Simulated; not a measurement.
This trial cell of BaHf2O4 was written down by chemical analogy (Fd-3m, No. 227). Its size is a guess.

```
Ba Hf O
1.0
     0.00000    4.75000    4.75000
     4.75000    0.00000    4.75000
     4.75000    4.75000    0.00000
Ba Hf O
2 4 8
Direct
  0.50000 0.50000 0.50000
  0.75000 0.75000 0.75000
  0.12500 0.62500 0.12500
  0.12500 0.12500 0.62500
  0.12500 0.12500 0.12500
  0.62500 0.12500 0.12500
  0.30600 0.89800 0.89800
  0.89800 0.30600 0.89800
  0.89800 0.89800 0.30600
  0.94400 0.35200 0.35200
  0.89800 0.89800 0.89800
  0.35200 0.35200 0.94400
  0.35200 0.94400 0.35200
  0.35200 0.35200 0.35200
```

All numbers below come from DFT PBE, scalar-relativistic, plane waves, PAW. Cutoff 420 eV, Gaussian smearing, Γ-centred meshes. Cell and atoms relax first on a coarse mesh, the cell is then made exact in the group found at 0.06 to 0.08 Å, and last on a converged mesh; the steps can't lower the symmetry of their start. No spin polarisation.

A guess keeps its type if space group and coordination stay and the shape of the cell changes little (axis ratios within about 15 %, angles within 6°); the volume may change.

**Question.** Does this structure survive the relaxation?

**Answer.** It keeps its type. The symmetry stays Fd-3m (No. 227). The end has the spinel type. The volume per atom grows by 4.5 %, from 15.3 to 16.0 Å³. The shortest distance goes from 2.18 Å (Hf–O) to 2.21 Å (Hf–O). Counting neighbours within 15 % of an atom's shortest distance, the start has Ba 4, Hf 6, O 4 and the end Ba 4, Hf 6, O 4.

The last run used a 6×6×6 mesh for its 14-atom cell and Gaussian smearing of 0.10 eV. Spin–orbit coupling, which can matter for Hf, is left out. A structure relaxed within its symmetry needn't be a true minimum. Another cell of the same search, in Cmmm, lies 148 meV/atom lower, so this cell isn't the stable form at this level.

Cost: 3 of the runs behind this (PBE cell relaxation; inputs of 7 to 14 atoms) needed 37 s to 4.9 min of wall time each, on one thread of Intel Xeon Platinum 8259CL (Skylake/Cascade Lake). Launch command: `dft run input.yaml --threads 1 --pin off --max-ram 2560MiB --backend cpu --events-out ev --progress --plain --runs-dir out`. The hosts were shared, and the program was a development build.
